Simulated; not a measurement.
Computed with an electronic-structure code, DFT PBE, scalar-relativistic, plane waves, PAW. Settings: cutoff 420 eV, Γ-centred meshes spaced at most about 0.3 Å⁻¹, and about 0.25 Å⁻¹ or finer for metals (2π included), Gaussian smearing. No spin polarisation.

Formation energies are uncorrected and refer to the elements' standard structures at the same level.

These are static total energies at zero pressure. Only the structures computed here compete, so a lower one can exist. Spin–orbit coupling, which can matter for Ta, is left out.

A search for Ta5AlB2 gave 6 distinct relaxed structures. Coordination counts Al or Ta atoms around B (for each partner element, those within 1.25 times its shortest distance or 1.15 times the sum of covalent radii, where it is the nearest in units of that sum or under 1.3; a plus sign parts groups by distance over the sum of covalent radii; a slash parts the counts of unlike sites). Cells relaxed within their symmetry can be saddle points.

Question: What is the best candidate for Ta5AlB2?

Answer: The one with space group I4/mcm (No. 140), reached from: a cell proposed by chemical analogy. It has a = 6.295 Å, c = 11.766 Å, 14.6 Å³/atom, no gap on the mesh. Ta on a site of symmetry m is surrounded by 3 B at 2.43–2.47 Å, 2 Al at 2.70 Å and 11 Ta at 2.83–3.43 Å; Ta on a site of symmetry 4/m is surrounded by 4 B at 2.51 Å, 8 Ta at 2.83 Å and 2 Al at 2.94 Å; Al is surrounded by 8 Ta at 2.70 Å and 2 Ta at 2.94 Å; B is surrounded by 1 B at 2.14 Å and 8 Ta at 2.43–2.51 Å. Its energy over the elements is −0.48 eV/atom. It lies below the elements, which doesn't yet make it stable against other compounds or structures. An observed structure of this formula, if there is one, may be missing.

Space group I4/mcm (No. 140). a = 6.295 Å, b = 6.295 Å, c = 11.766 Å, α = 90.00°, β = 90.00°, γ = 90.00°
```csv
atom,site,symmetry,x,y,z
Ta,16l,..m,0.1679,0.6679,0.1350
Ta,4c,4/m..,0.5000,0.5000,0.0000
Al,4a,422,0.0000,0.0000,0.2500
B,8h,m.2m,0.8800,0.6200,0.0000
```

Question: How much higher is the I4/mmm structure with 14.8 Å³/atom and coordination B 8+1 (reached from: random cell)?

Answer: 0.46 eV/atom. It has no gap on its mesh.

Question: How much higher is the P4/mmm structure with 15.0 Å³/atom and coordination B 8/12 (reached from: random cell)?

Answer: 0.75 eV/atom. It has no gap on its mesh.
